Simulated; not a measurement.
Input deck for the program, then the block of the output on the nuclei.

The cell is a COD entry, its atoms then relaxed with PBE in this cell.

```yaml
crystal:
  lattice:
    - [6.9909013011, 0.0, 0.0]
    - [-3.4954506505, 6.0542981221, 0.0]
    - [0.0, 0.0, 7.3642]
  atoms:
    - { symbol: B, position: [0.3333333333, 0.6666666667, 0.25] }
    - { symbol: B, position: [0.6666666667, 0.3333333333, 0.75] }
    - { symbol: I, position: [0.039805458, 0.3536254782, 0.25] }
    - { symbol: I, position: [0.6861799798, 0.039805458, 0.75] }
    - { symbol: I, position: [0.6463745218, 0.6861799798, 0.25] }
    - { symbol: I, position: [0.960194542, 0.6463745218, 0.75] }
    - { symbol: I, position: [0.3138200202, 0.960194542, 0.25] }
    - { symbol: I, position: [0.3536254782, 0.3138200202, 0.75] }
kpoints:
  mp_grid: { grid: [5, 5, 4] }
scf:
  occupations: { method: fermi_dirac, width: 0.02 }
hamiltonian:
  xc: pbe
  pseudopotentials: { kind: paw_fr }
output:
  forces: true
  stress: true
  populations: true
  efg:
    quadrupole_moments_barn: { B: 0.04059, I: -0.68822 }
    contact_densities: true
  write_density: true
  write_potential: true
  elf: true
  volumetric_format: npy
magnetization:
  noncollinear: true
  spin_orbit: true
```

```sh
dft run input.yaml --threads 4 --pin off --max-ram 8192MiB --backend cpu --events-out ev --progress --plain --runs-dir out
```

Of the output, the block on the nuclei alone is shown; the set-up, the SCF iterations, energies, forces and stress are cut.

```
--- PAW observables at the nuclei: V_zz in 10²¹ V/m², potentials from the cell's mean, atoms counted from 1 ---
  atom   1  B  V_zz =    +1.944322   η = 0.0000   by run symmetry: allowed   C_q = +1.9083 MHz
            electrostatic potential = -319.197357 V   contact ρ = 487.211905 e/Å³
  atom   2  B  V_zz =    +1.944322   η = 0.0000   by run symmetry: allowed   C_q = +1.9083 MHz
            electrostatic potential = -319.197357 V   contact ρ = 487.211905 e/Å³
  atom   3  I  V_zz =   +69.768279   η = 0.4838   by run symmetry: allowed   C_q = -1161.0199 MHz
            electrostatic potential = -8893.662306 V   contact ρ = 1609030.761534 e/Å³
  atom   4  I  V_zz =   +69.768279   η = 0.4838   by run symmetry: allowed   C_q = -1161.0199 MHz
            electrostatic potential = -8893.662306 V   contact ρ = 1609030.761538 e/Å³
  atom   5  I  V_zz =   +69.768279   η = 0.4838   by run symmetry: allowed   C_q = -1161.0199 MHz
            electrostatic potential = -8893.662306 V   contact ρ = 1609030.761544 e/Å³
  atom   6  I  V_zz =   +69.768279   η = 0.4838   by run symmetry: allowed   C_q = -1161.0199 MHz
            electrostatic potential = -8893.662306 V   contact ρ = 1609030.761534 e/Å³
  atom   7  I  V_zz =   +69.768279   η = 0.4838   by run symmetry: allowed   C_q = -1161.0199 MHz
            electrostatic potential = -8893.662306 V   contact ρ = 1609030.761538 e/Å³
  atom   8  I  V_zz =   +69.768279   η = 0.4838   by run symmetry: allowed   C_q = -1161.0199 MHz
            electrostatic potential = -8893.662306 V   contact ρ = 1609030.761544 e/Å³
```

The run took 46 s of wall time (2.9 min of CPU time) and 2.6 GiB at its peak, on 4 threads of Intel Xeon Platinum 8488C (Sapphire Rapids) (x86_64; 16 cores open to the job, memory cap 8.0 GiB, no GPU), a shared host with a load of 0.4 a core.
